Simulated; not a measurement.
## antiAuCu3-structured La3Tl

Computed with an electronic-structure code (plane waves, PAW, 420 eV cutoff): PBE, scalar-relativistic, no spin polarisation, 5×5×3 k-mesh, Gaussian smearing of 0.05 eV. The datasets are the program's generated set soft_2.

```cif
data_structure
_symmetry_space_group_name_H-M 'P 1'
_symmetry_Int_Tables_number 1
_cell_length_a 5.0836
_cell_length_b 5.0836
_cell_length_c 10.1671
_cell_angle_alpha 90.000
_cell_angle_beta 90.000
_cell_angle_gamma 90.000
_cell_volume 262.75
loop_
_atom_site_label
_atom_site_type_symbol
_atom_site_fract_x
_atom_site_fract_y
_atom_site_fract_z
_atom_site_occupancy
La1 La 0.00000 0.50000 0.25000 1
La2 La 0.50000 0.50000 0.00000 1
La3 La 0.50000 0.00000 0.25000 1
Tl1 Tl 0.00000 0.00000 0.00000 1
La4 La 0.00000 0.50000 0.75000 1
La5 La 0.50000 0.50000 0.50000 1
La6 La 0.50000 0.00000 0.75000 1
Tl2 Tl 0.00000 0.00000 0.50000 1
```

The compound is reported in the structure type of the start.

The cell above (space group Pm-3m at a tolerance of 0.05 Å) comes from a relaxation within its symmetry on a finer mesh. All atoms were then moved at random (spread 0.05 Å) and the cell was relaxed without symmetry.

Q: What does it relax into?

A: It doesn't stay. The energy falls by 1.1 meV/atom and the symmetry goes from Pm-3m to P-4m2 (No. 115, tolerance 0.05 Å), with a volume change of 0.0 %. It stays metallic.

The relaxed cell:

```cif
data_structure
_symmetry_space_group_name_H-M 'P 1'
_symmetry_Int_Tables_number 1
_cell_length_a 5.0866
_cell_length_b 5.0878
_cell_length_c 10.1503
_cell_angle_alpha 90.006
_cell_angle_beta 89.992
_cell_angle_gamma 89.993
_cell_volume 262.69
loop_
_atom_site_label
_atom_site_type_symbol
_atom_site_fract_x
_atom_site_fract_y
_atom_site_fract_z
_atom_site_occupancy
La1 La 0.00710 0.50126 0.23787 1
La2 La 0.50689 0.49872 0.00098 1
La3 La 0.50746 0.00105 0.26089 1
Tl1 Tl 0.00738 0.99993 0.99859 1
La4 La 0.00683 0.50139 0.74240 1
La5 La 0.50575 0.50250 0.49767 1
La6 La 0.50684 0.00098 0.75580 1
Tl2 Tl 0.00665 0.00199 0.49996 1
```

Conventional cell at that tolerance: a = 5.09 Å, b = 5.09 Å, c = 10.15 Å, α = 90.00°, β = 90.00°, γ = 90.00°.

(step (a selection, trial steps included), E − E(end) (meV/atom)): (1, 5.0), (2, 0.6), (3, 0.5), (4, 0.3), (5, 0.7), (6, 0.1), (7, 1.2), (8, 0.0), (9, 0.0), (10, 0.0)

Spin–orbit coupling, which matters for such heavy elements, is left out. The k-mesh is coarse, so small energy differences aren't converged.

Wall times with 8 atoms in the input, where recorded: PBE single point, 2 s; PBE cell relaxation, 1.8 min. They ran on 2 threads of AMD EPYC 9R45 (Zen 5). Launch command: `dft run input.yaml --threads 2 --pin off --max-ram 2662MiB --backend cpu --events-out ev --progress --plain --runs-dir out`. Each time covers all that its run computed. The hosts were shared, so the times are rough. The program was a development build.
